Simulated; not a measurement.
**Au vacancy in EuSi2Au2, calculated**

Computed with a plane-wave PAW code (scalar-relativistic, PAW set soft_2): r2SCAN, collinear spin, 500 eV cutoff, k-mesh 4×4×2 shifted by half a step.

The relaxed host crystal (no gap at this level of theory):

```
Eu Au Si
1.0
    -2.17890    2.17890    5.05882
     2.17890   -2.17890    5.05882
     2.17890    2.17890   -5.05882
Eu Au Si
1 2 2
Direct
  0.00000 0.00000 0.00000
  0.75000 0.25000 0.50000
  0.25000 0.75000 0.50000
  0.38466 0.38466 0.00000
  0.61534 0.61534 0.00000
```

Supercell of 20 atoms, rows of the matrix [[1,1,2],[-1,1,0],[-1,-1,0]] times the cell vectors; Au vacancy at (0.750, 0.250, 0.500) in fractions of the cell above. Atoms are relaxed at the host's cell, from a start shaken by 0.03 Å near the defect. The cell loses 1 of its 8 Au, so this is a heavily defective crystal.

Task: How does the lattice relax around the defect?

Result: Distances from the empty Au site (Å), by shell of the perfect crystal:

| shell | perfect crystal | relaxed, charge 0 |
| --- | --- | --- |
| 4 Si | 2.57 | 2.54 |

```
charge  moment of the cell (μB)  gap of the cell on the mesh (eV)
     0                    26.91                              0.00
```

At charge 0 the unpaired electrons sit on atoms with moments (μB): 4 Eu of 6.73.

Formation energy of the neutral defect: 1.29 eV, taking atoms from and to the elements' standard states (no corrections for gases), so it belongs to those chemical potentials alone.

Relaxed cell at charge 0:

```
EuSi2Au2 V_Au charge 0
1.0
     4.3578    4.3578    0.0000
     4.3578   -4.3578    0.0000
     0.0000    0.0000  -10.1176
Eu Au Si
4 7 8
Direct
  0.4969 0.4974 0.0045
  0.4967 0.0030 0.4943
  0.0023 0.0029 0.0045
  0.0024 0.4974 0.4943
  0.2495 0.7500 0.7497
  0.7495 0.7500 0.2495
  0.7496 0.2501 0.7497
  0.2496 0.7501 0.2492
  0.2496 0.2500 0.7492
  0.7496 0.2501 0.2493
  0.7496 0.7502 0.7491
  0.5004 0.5010 0.6121
  0.4988 0.0011 0.1188
  0.9988 0.9994 0.6120
  0.0003 0.4994 0.1189
  0.4986 0.4992 0.3800
  0.5003 0.9994 0.8868
  0.0004 0.0009 0.3799
  0.9989 0.5008 0.8869
```

Caveats: 4f shell without a U, which puts 4f levels too near the Fermi level; open f or d shells may hold a state above the lowest; small supercell, so energies and levels can be off by tenths of an eV; one random start near the defect, so other minima are possible.

The four Si atoms around the empty Au site move inward only slightly, from 2.57 to 2.54 Å, so the vacancy leaves an open site rather than triggering a local reconstruction. Each of these Si atoms loses one Au neighbour but keeps its other Au contacts and its short Si–Si bond to the adjacent layer, which the relaxed coordinates show intact. This remaining covalent framework probably holds the Si atoms in place, while metallic screening limits any electrostatic driving force for a larger displacement.

The Eu moments of 6.73 μB are close to the spin-only value of a half-filled 4f shell and point to divalent Eu, with no sign of a change to the nonmagnetic trivalent state. The magnetism therefore belongs to the Eu sublattice, not to dangling bonds at the vacancy. The parallel alignment describes the computed state and doesn't establish the magnetic ground state.

The formation energy of 1.29 eV refers to Au-rich conditions; a lower Au chemical potential would make the vacancy easier to form.

Wall times, where recorded: r2SCAN single point (20 atoms), 33 s; r2SCAN cell relaxation (2 runs, 5 atoms), 84 s to 2.3 min each; r2SCAN relaxation (19 atoms), 16 min. They ran on 8 threads of Arm Neoverse N1. Launch command: `dft run input.yaml --threads 8 --pin off --max-ram 14336MiB --backend cpu --events-out ev --progress --plain --runs-dir out`. The times give a sense of scale, and aren't a controlled comparison. The machines were shared, and the program was a development build.
